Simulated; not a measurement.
This input for EuO in the wurtzite structure was spoiled on purpose:

```yaml
crystal:
  lattice:
    - [4.040608069967, 0.0, 0.0]
    - [-2.020304034984, 3.499269235328, 0.0]
    - [0.0, 0.0, 6.0365899437]
  atoms:
    - { symbol: Eu, position: [0.6666666666667, 0.3333333333333, 0.0122005763], spin: 7.0 }
    - { symbol: Eu, position: [0.3333333333333, 0.6666666666667, 0.5122005763], spin: 7.0 }
    - { symbol: O, position: [0.6666666666667, 0.3333333333333, 0.6129994237] }
    - { symbol: O, position: [0.3333333333333, 0.6666666666667, 0.1129994237] }
basis:
  ecutwfc: 420
  ecutrho_ratio: 4
kpoints:
  mp_grid: { grid: [6, 6, 4] }
hamiltonian:
  xc: pbe
  hubbard: { sites: [{ species: Eu, l: f, u_eff: 6.0 }] }
scf:
  occupations: { method: fermi_dirac, width: 0.3 }
  n_extra_bands: 0
  max_iter: 50
output:
  forces: true
  stress: true
magnetization:
  spin_polarized: true
```

Launched as:
```sh
dft run input.yaml --threads 2 --pin off --max-ram 2662MiB --backend cpu --events-out ev --progress --plain --runs-dir out
```

**Question.** What is wrong with it?

**Answer.** Too few bands. Against the sound input: scf.n_extra_bands: 0; scf.occupations: {"method": "gaussian", "width": 0.05} → {"method": "fermi_dirac", "width": 0.3} (the cap on iterations is only a precaution).

What the program printed:

```
Error: inconsistent input (scf.n_extra_bands): n_bands = 23 cannot host the net starting moment |Σ_I m_I| = 14.0000 μB: with N_el = 46 the majority spin channel must hold (N_el + |M|)/2 = 30.0000 electrons at no more than one per band — at least 30 bands (23 bands cap the reachable moment at 2·n_bands − N_el = 0.0000 μB); raise scf.n_extra_bands until at least 30 bands are solved (omitted, it auto-derives to 39)
```

The input was refused before any iteration. It ran for 0.12 s on 2 threads of Arm Neoverse V1, with other jobs on the host, peak memory 0.084 GiB. The run before the change (PBE+U (U_eff = 6 eV on Eu 4f), 420 eV, 6×6×4 mesh) gave:

```tsv
run	P (GPa)	gap on the mesh (eV)	cell moment (μB)	largest force component (eV/Å)
sound	0.0	0.89	14.00	0.000
```

The two runs also differ in their start: the sound one had the moments 7.33, 7.33, 0.00, 0.00 μB typed, and went on from the state of an earlier run.

This is a trial structure; measured cells of the compound in the Crystallography Open Database are in space group Fm-3m (rock salt).

Of that run: The run wasn't fully tested for a lower electronic state. The moments were started parallel, and the real magnetic order may be another.
